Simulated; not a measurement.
CuO:

```xyz
4
Lattice="3.1795 0.0000 0.0000 -1.5898 2.7536 0.0000 0.0000 0.0000 4.4315" Properties=species:S:1:pos:R:3 pbc="T T T"
Cu    0.0000    0.0000    0.0000
Cu    0.0000    0.0000    2.2157
O     0.0000    1.8357    1.1079
O     1.5898    0.9179    3.3236
```

Measurements of this composition are mostly on another form, of space group No. 15.

- Program: an electronic-structure code
- Task: relaxation of cell and atoms
- Functional: BLYP
- Dispersion: D3(BJ)
- Potentials or basis: built-in PAW
- Cutoff: 420 eV (not typed: the program's choice for these potentials)
- k mesh: 10 × 10 × 6
- Occupations: fermi-dirac, width 0.05 eV
- Spin: no spin polarisation

At the start: volume 9.70 Å³/atom.

Q: How do energy, volume and symmetry change on relaxing?

A: It ends after 12 steps and the volume is 9.52 Å³/atom (-1.8 %); space group P6_3/mmc (No. 194, to 0.05 Å).

Step by step:
```
step  energy change (eV)  largest force (eV/Å)  volume (Å³)
   1              0.0000                0.0000        38.80
   2             -0.4301                0.0000        38.28
   3             -0.6275                0.0000        37.80
   4             -0.6450                0.0000        38.40
   5             -0.6533                0.0000        37.90
   6             -0.6532                0.0000        37.92
   7             -0.6908                0.0000        37.92
   8             -0.6973                0.0000        38.02
   9             -0.6972                0.0000        38.08
  10             -0.6987                0.0000        38.08
  11             -0.6987                0.0000        38.08
  12             -0.6987                0.0000        38.08
```

Final structure:
```cif
data_structure
_symmetry_space_group_name_H-M 'P 1'
_symmetry_Int_Tables_number 1
_cell_length_a 2.9459
_cell_length_b 2.9459
_cell_length_c 5.0671
_cell_angle_alpha 90.000
_cell_angle_beta 90.000
_cell_angle_gamma 120.000
_cell_volume 38.08
loop_
_atom_site_label
_atom_site_type_symbol
_atom_site_fract_x
_atom_site_fract_y
_atom_site_fract_z
_atom_site_occupancy
Cu1 Cu 0.00000 0.00000 0.00000 1
Cu2 Cu 0.00000 0.00000 0.50000 1
O1 O 0.33333 0.66667 0.25000 1
O2 O 0.66667 0.33333 0.75000 1
```

Caveat: the plane-wave basis is chosen anew once the cell has moved, so the energies of steps on either side of that aren't comparable; the pressure holds a Pulay correction of +1.0 GPa for the finite cutoff; the run has no spin polarisation; pairwise dispersion overbinds metals, which lowers pressure and volume; the PAW data sets come from PBE, with cores solved anew for the run's functional, which leaves a small shift of forces and pressure.

The BLYP+D3(BJ) cell relaxation behind this (4 atoms in its input) needed 41 s of wall time on 2 threads of Intel Xeon Platinum 8259CL (Skylake/Cascade Lake), with a peak memory of 0.42 GiB. The command was `dft run input.yaml --threads 2 --pin off --max-ram 5632MiB --backend cpu --events-out ev --progress --plain --runs-dir out`. The host was shared with other jobs. The program was a development build.
